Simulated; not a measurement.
# CrB (Fm-3m): notebook, part 3 of 3

## Step 5: Single point, r2SCAN0, collinear spin, ferromagnetic start

File input:

```
crystal:
  lattice:
    - [0.0, 2.07968, 2.07968]
    - [2.07968, 0.0, 2.07968]
    - [2.07968, 2.07968, 0.0]
  atoms:
    - { symbol: Cr, position: [0.5, 0.5, 0.5], spin: 3.0 }
    - { symbol: B, position: [0.0, 0.0, 0.0] }
hamiltonian:
  xc: r2scan0
  pseudopotentials: { kind: paw }
magnetization:
  spin_polarized: true
kpoints:
  mp_grid: { grid: [6, 6, 6] }
scf:
  occupations: { method: fermi_dirac, width: 0.05 }
output:
  forces: true
  stress: true
  eigenvalues: true
```

Potentials or basis: built-in PAW.

Log:

```text
Warning: output.stress: scf.convergence.dr2_threshold = 1e-7 eV (the SCF's general default) is looser than the 2e-10 eV advised for a printed stress (1e-10 eV for each atom of the cell: 2). What an SCF threshold leaves in a stress goes as its square root, and in the free energy as the threshold itself, and one threshold admits the most on a small cell: of the crystals measured, under no hybrid functional and no lock of the moments, on runs that ended without the residual-converged pass, on stresses that held no estimate of that error, the worst erred by over 100 MPa in a component at 1e-7 eV an atom and by under 5 at 1e-10. Set scf.convergence.dr2_threshold to 2e-10 eV or tighter. The threshold is an SCF's pass mark: one that does not reach it within its budget of iterations ends unconverged, or closes short of it on a stop that the run arms, and scf.convergence.dr2_threshold's page says what that costs each kind of run
Warning: output.stress: scf.exx.energy_threshold = 1e-6 eV is looser than the 2e-8 eV advised for a stress under a hybrid functional (1e-8 eV for each atom of the cell: 2). Every SCF of the exchange loop can meet its threshold on dr2 while the loop round them stops early: no threshold on dr2 bounds what that leaves in the stress. Set scf.exx.energy_threshold to 2e-8 eV or tighter. The threshold is the loop's pass mark: a loop that does not reach it within its budget of cycles ends unconverged, and scf.exx.energy_threshold's page has the law
GPUs: using 1 of 1 available (devices: 1).
Engine: dft, x86_64-unknown-linux-gnu
Pseudopotentials: kind: paw
Pseudopotential: Cr, paw, valence charge 14, recommended cutoff 500 eV (meta_gga), Cr.paw
Pseudopotential: B, paw, valence charge 3, recommended cutoff 500 eV (meta_gga), B.paw
Functional definition: r2SCAN0
  parameter a = 0.25
  parameter k0 = 0.174
  parameter k1 = 0.065
  parameter a1 = 4.9479
  exchange = (1 - a)*r2scan_x(k0 = k0, k1 = k1, a1 = a1) + a*exact_x
  correlation = r2scan_c
device memory: the entry about to start is reckoned to put 0.8 GiB on a device that reports 40.3 GiB free (of which the cap on the GPU budget leaves the run 18.0 GiB)
GPU FFT provider: cuFFT
GPU libraries: cuBLAS 13.8.2, cuFFT 12.4.0, cuSOLVER 12.3.4
Crystal: 2 atoms, lattice volume = 17.990 Å³
Basis set: ecut = 500 eV, 459 PW (Γ), exchange–correlation on 96×96×96 points (64 copies of the dense FFT grid, shifted against one another)
Bands: 14, of which v1, the nominal top of the filled ones, is band 9 counted from 1 (8 counted from 0)
Symmetry: 48 space group operations
Space group: Fm-3m (ITA 225), of the structure as read, at distance tolerance 2.6e-5 Å
Magnetic group: BNS 225.116 (UNI 1618), of the structure as read, at distance tolerance 2.6e-5 Å
k-points: 16 of 216
Non-local potential: Cr, projectors of the file, l = 0: 3, l = 1: 2, l = 2: 3, l = 3: 1
Non-local potential: B, projectors of the file, l = 0: 2, l = 1: 2, l = 2: 1
PAW form: soft (Blöchl's): semilocal exchange-correlation on the pseudo side does not see the compensation charge
PAW frozen core: Cr, regenerated for the run's functional, and the local potential with it (the file was generated under x = pbe(κ = 0.804, μ = 0.2195149727645171), c = pbe(β = 0.06672455060314922))
PAW frozen core: B, regenerated for the run's functional, and the local potential with it (the file was generated under x = pbe(κ = 0.804, μ = 0.2195149727645171), c = pbe(β = 0.06672455060314922))
PAW one-centre angular grid: Cr, 590 points (default); XC on 160 Gauss nodes
PAW one-centre angular grid: B, 302 points (default); XC on 160 Gauss nodes
Initial density: superposition of atomic densities (chi_scale 0.1, normalization cell)
Starting moments: Σ|m| = 3 μB on 1 of 2 sites
Initial wavefunctions: pseudopotential atomic-orbital guess
GPU buffer pool allocated for 13824 grid points (all kernels)
GPU transforms: local potential and band sums: pruned to the plane-wave sphere, on 24×24×24
[... 185 lines left out ...]
SCF iter  11: F=—  HF=-3536.370590 eV  |F-HF|=—  |Δ(HF+E_count)|=   5.45e-8  Δρ=1.85e-5 (↑1.65e-5 ↓1.85e-5)  dr2=2.09e-7  dr2_τ=1.70e-9  dr2_m=1.68e-9  M=1.222 μB ∫|m|=1.892 μB  β_m=0.65  ethr=6.41e-12  ⟨swp⟩=4.8  Hψ=1674  notcnv=0
SCF iter  12: F=-3536.370590 eV  HF=-3536.370590 eV  |F-HF|=9.28e-10  |Δ(HF+E_count)|=   5.20e-8  Δρ=3.23e-6 (↑2.36e-6 ↓3.23e-6)  dr2=6.47e-10  dr2_τ=4.87e-11  dr2_m=1.26e-9  M=1.222 μB ∫|m|=1.892 μB  ethr=6.41e-12  ⟨swp⟩=4.4  Hψ=1374  notcnv=0
SCF 11 converged in 12 iterations: F = -3536.370590 eV  dr2 = 6.47e-10
  Residual-converged pass: ⟨swp⟩=1.8  Hψ=520  notcnv=0  max |occ|·‖R‖ = 2.2e-6 eV (tolerance 2.2e-6 eV)  dr2=6.47e-10  dr2_τ=4.87e-11  dr2_m=1.26e-9  dr2_onsite=7.99e-10  max |Δocc| = 2.6e-14
hybrid outer 10: dexx = +1.258e-4 eV, tail = 1.17e-5 eV, magnetization grown 1.0171 times (not accepted), Δε = 4.22e-2 eV (about 1.67e-2 eV left of the loop's levels)
GPU FFT provider: cuFFT
GPU libraries: cuBLAS 13.8.2, cuFFT 12.4.0, cuSOLVER 12.3.4
GPU buffer pool allocated for 13824 grid points (all kernels)
GPU transforms: local potential and band sums: pruned to the plane-wave sphere, on 24×24×24
Exchange kernel: α = 0.2500, full range, Wigner–Seitz truncation, v(0) = 8568.2934 eV·Å³, q-mesh 6×6×6, nearest image of the exchange supercell L = 17.65 Å, pair-density grid 12×12×12, without the augmentation charges, whose exchange is taken in its separable form by FFT convolution over the k-point mesh (sized by the pseudopotential files, 18×18×18 at the most), smooth part of the exact exchange by density-matrix convolution in up to 1.48 GiB of GPU memory as planned if the GPU has room (build and FFT work areas not counted)
Frozen-core exchange: fock
SCF iter   1: F=—  HF=-3536.370590 eV  |F-HF|=—  |Δ(HF+E_count)|=         —  Δρ=6.47e-6 (↑3.95e-6 ↓6.47e-6)  dr2=1.80e-9  dr2_τ=4.11e-10  dr2_m=4.36e-9  M=1.222 μB ∫|m|=1.892 μB  β_m=0.30  ethr=4.30e-9  ⟨swp⟩=3.1  Hψ=1004  notcnv=0
preconditioner: auto → none  [insulator: Δε(μ)=0.409 eV  Ē_g=12.252 eV  σ=0.050 eV  W_gap=0.76  n_scr=8 (ndim 8)  ℏωp=26.3 eV  f_vac=0.000  D(μ)=0.43/eV (n_scr^D=0)]
SCF iter   2: F=-3536.370590 eV  HF=-3536.370590 eV  |F-HF|=2.49e-9  |Δ(HF+E_count)|=   4.57e-9  Δρ=4.68e-6 (↑4.57e-6 ↓4.68e-6)  dr2=8.76e-11  dr2_τ=1.68e-10  dr2_m=3.51e-9  M=1.222 μB ∫|m|=1.892 μB  ethr=8.71e-12  ⟨swp⟩=3.9  Hψ=1033  notcnv=0
SCF 12 converged in 2 iterations: F = -3536.370590 eV  dr2 = 8.76e-11
  Residual-converged pass: ⟨swp⟩=2.0  Hψ=608  notcnv=0  max |occ|·‖R‖ = 2.0e-6 eV (tolerance 2.2e-6 eV)  dr2=8.78e-11  dr2_τ=1.69e-10  dr2_m=3.51e-9  dr2_onsite=1.95e-9  max |Δocc| = 1.3e-14
hybrid outer 11: dexx = +3.387e-9 eV, tail = 2.15e-8 eV, Δε = 3.19e-4 eV (about 3.43e-4 eV left of the loop's levels), ΔF = 1.26e-29 eV/Å (tail 8.45e-30)
this state was not tested for a lower state beside it, because the functional holds exact exchange (a hybrid, or Hartree-Fock), whose exchange loop this test does not read (fock_operator); the stability check (scf.self_checks: high) cannot read this state: a pseudopotential is PAW: the check reads norm-conserving sets alone
hybrid SCF converged: 11 outer / 65 inner (+15 warm-up), last move |dexx| = 3.39e-9 eV, tail = 2.15e-8 eV
Magnetization: 1.2222 μB (9.1111 up, 7.8889 down)
Absolute magnetization: 1.8924 μB (∫|ρ↑−ρ↓|, with the PAW one-centre terms)
Spin contamination: 0.1208 ħ² per cell (⟨S²⟩ above its minimum at these occupations)
Per-site moments (μB) at R_I (Å): [(1.4027817221689287, 0.8578680000000002), (-0.26423422891854614, 0.8578680000000002)]
Free energy (F): -3536.370590 eV
Frozen-core exchange: fock
Harris-Foulkes:  -3536.370590 eV  (|F-HF|=2.49e-9)
Internal energy: -3536.367084 eV  (E = F + TS)
E sigma→0 (E₀):  -3536.368837 eV
Entropy (-TS):   -0.003506 eV (-1.753 meV/atom)
Fermi energy:    16.080528 eV
--- Per-component energies (eV) ---
  E_band       = -215.633352
  E_kinetic    = 394.292103
  E_local      = -1387.151367  (includes V_loc(G=0)·N_el)
  E_nonlocal   = 91.171941
  E_hartree    = 602.776172
  E_xc         = -131.529561
  E_vxc        = -184.566831  (∫ρ·V_xc dr)
  E_exx        = -66.918795  (= α·E_x^exact, valence–valence)
  E_paw        = -1253.202031  (= ΣΔE_a)
  E_vpaw       = -210.850166  (= ΣTr[D̂ρ^β])
  E_aug_tail   = 0.000223  (compensation charges beyond the density's cutoff)
  E_vtau       = 9.755886  (kinetic-family band-sum trace: ∫τ·v_τ [+ j·A + Jᵃ·Aᵃ] dr)
  E_ewald      = -1785.405456
  E_core_change = -0.400313  (= ΣΔE_core)
  E_smearing   = -0.003506  (= −TS)
  E_closure    = -0.000000  (closes the sum)
  Σ components = -3536.370590   (vs F -3536.370590, Δ=4.55e-13)
--- Forces (eV/Å), atoms counted from 1 ---
  atom   1  Cr     0.00000000    -0.00000000    -0.00000000
  atom   2  B     -0.00000000     0.00000000    -0.00000000
  max |Σ_I F_I| component: 2.76e-29 eV/Å
--- Stress (GPa, compression-positive) ---
        0.030167       0.000000      -0.000000
       -0.000000       0.030167       0.000000
        0.000000       0.000000       0.030167
  P = ⅓ Tr σ = 0.0302 GPa (0.302 kbar)
--- Band table (eV; the first three rows and the last of 32) ---
  k-point 0 ↑: bands = ["-63.9663", "-32.8068", "-32.8068", "-32.8068", "2.3263", "13.2791", "13.2791", "13.2791", "14.1846", "14.1846", "22.5125", "22.5125", "22.5125", "32.6970"]
  k-point 1 ↑: bands = ["-63.9571", "-32.8833", "-32.8178", "-32.8178", "3.1354", "12.5623", "13.0174", "13.0174", "13.9971", "13.9971", "21.6379", "23.8333", "23.8333", "31.6716"]
  k-point 2 ↑: bands = ["-63.9372", "-33.0324", "-32.8385", "-32.8385", "5.3191", "10.7730", "11.7848", "11.7848", "15.0295", "15.0295", "20.0437", "26.0815", "26.0815", "29.4256"]
  k-point 15 ↓: bands = ["-61.4673", "-30.4446", "-30.3472", "-30.2955", "7.1858", "11.0775", "12.3496", "13.4225", "19.8475", "21.1857", "21.1865", "21.3472", "23.1715", "32.9403"]
```

Run time: 25 s. Hardware: 1 × NVIDIA H100 80GB HBM3 with 2 threads of AMD EPYC 7R13 (Zen 3), shared host; peak memory 1.7 GiB.

What came out:

```yaml
Free_energy: -3536.3706 eV
Pressure: 0.0 GPa
Band_gap_on_the_k_mesh: none (metal or under the smearing width)
Net_moment: 1.22 μB per cell
Absolute_moment: 1.89 μB per cell
Site_moments: Cr +1.40; B -0.26 μB
```

Levels at points of the mesh, in eV from the Fermi level:
Spin up:
```csv
k point,band 7,band 8,band 9,band 10,band 11,band 12,band 13,band 14
"(0.00, 0.00, 0.00)",-2.80,-2.80,-1.90,-1.90,6.43,6.43,6.43,16.62
"(0.00, 0.00, -0.50)",-4.81,-4.81,-0.42,-0.42,3.18,11.16,11.16,12.28
"(0.00, -0.50, -0.50)",-4.77,-0.74,1.11,1.11,2.43,2.43,5.84,14.45
```
Spin down:
| k point | band 4 | band 5 | band 6 | band 7 | band 8 | band 9 | band 10 | band 11 | band 12 | band 13 |
| --- | --- | --- | --- | --- | --- | --- | --- | --- | --- | --- |
| (0.00, 0.00, 0.00) | -46.26 | -14.22 | 1.04 | 1.04 | 1.74 | 1.74 | 1.74 | 5.33 | 5.33 | 5.33 |
| (0.00, 0.00, -0.50) | -46.29 | -8.26 | -7.87 | -3.71 | -3.71 | 4.31 | 4.31 | 6.03 | 11.70 | 11.70 |
| (0.00, -0.50, -0.50) | -46.38 | -9.54 | -5.33 | -2.08 | 1.60 | 1.60 | 2.26 | 5.10 | 5.10 | 7.42 |

Caveat: the k mesh is coarse (spacing up to 0.44 Å⁻¹), so the values aren't converged, least of all with exact exchange; the magnetic or orbital state may not be the lowest; a cell with one magnetic atom can't hold antiferromagnetic order, which such compounds often take; the PAW data sets come from PBE, with cores solved anew for the run's functional, which leaves a small shift of forces and pressure; the thresholds are loose for stress.

## Step 6: Overview

```tsv
task	level	cell	cutoff (eV)	gap on the mesh (eV)	pressure (GPa)	moment (μB)	relaxed volume (Å³/atom)
relaxation of cell and atoms	HSE06	relaxed	420	none	0.0	1.17	9.00
relaxation of cell and atoms	HSE03	relaxed	420	none	0.0	1.16	9.02
relaxation of cell and atoms	HSEsol	relaxed	420	none	0.0	1.05	8.75
single point	r2SCAN0	as given	500	none	0.0	1.22	-
```

Alike in all rows: potentials or basis built-in PAW; spin collinear, ferromagnetic start; k mesh 6 × 6 × 6; smearing fermi-dirac 0.05 eV; the mesh is coarse, so values aren't converged.

Caveats: all runs use coarse meshes; the magnetic or orbital state may not be the lowest; a cell with one magnetic atom can't hold antiferromagnetic order, which such compounds often take; the PAW data sets come from PBE, with cores solved anew for the run's functional, which leaves a small shift of forces and pressure; the plane-wave basis is chosen anew once the cell has moved, so the energies of steps on either side of that aren't comparable (some runs); the thresholds are loose for stress (some runs).

Total energies depend on the potentials used, so only differences within one code and one set of settings carry meaning.
